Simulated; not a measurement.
## CaTi4Pd3O12 — 105Pd nuclear quadrupole resonance

Cell: a refined structure from the COD, ions relaxed with PBE at fixed cell.

```cif
data_CaTi4Pd3O12
_symmetry_space_group_name_H-M 'Im-3'
_symmetry_Int_Tables_number 204
_cell_length_a 7.4978
_cell_length_b 7.4978
_cell_length_c 7.4978
_cell_angle_alpha 90.000
_cell_angle_beta 90.000
_cell_angle_gamma 90.000
loop_
_atom_site_label
_atom_site_type_symbol
_atom_site_symmetry_multiplicity
_atom_site_Wyckoff_symbol
_atom_site_fract_x
_atom_site_fract_y
_atom_site_fract_z
Ca Ca 2 a 0.0000 0.0000 0.0000
Ti Ti 8 c 0.2500 0.2500 0.2500
Pd Pd 6 b 0.5000 0.0000 0.0000
O O 24 g 0.2944 0.1782 0.0000
```

One atom of each set is listed; the run and its k-mesh use a cell of 20 atoms with edges of 6.49, 6.49, 6.49 Å.

Level of theory: DFT, r2SCAN, plane waves and PAW, scalar-relativistic, 500 eV cutoff, Γ-centred 4×4×4 k-points, Fermi–Dirac smearing 0.02 eV.

105Pd: I = 5/2, Q = 660.0 mb (year-2017 value). Static lattice, zero field.

(1) At which frequencies do the 105Pd NQR lines lie?

Results:

(1) For I = 5/2 and η = 0 the lines are 3|C_Q|/20 and twice that; η pulls their ratio below 2.

```
site  atoms  V_zz (10²¹ V/m²)  C_Q (MHz)     η  line frequencies (MHz)
  Pd      3             -21.7       -346  0.03             52.0, 103.8
```

Without spin–orbit coupling (the program notes it for Pd) the gradients can shift by some per cent, and by up to a factor of two, as the program warns. With these PAW files V_zz is typically within 2 to 3 % of all-electron values, but misses above 10 % occur on Pd.

Time and hardware: the run behind this (20 atoms in its input) needed 42 s of wall time on one thread of Arm Neoverse V1. Command: `dft run input.yaml --threads 1 --pin off --max-ram 2560MiB --backend cpu --events-out ev --progress --plain --runs-dir out`. The host was shared, and the program was a development build.
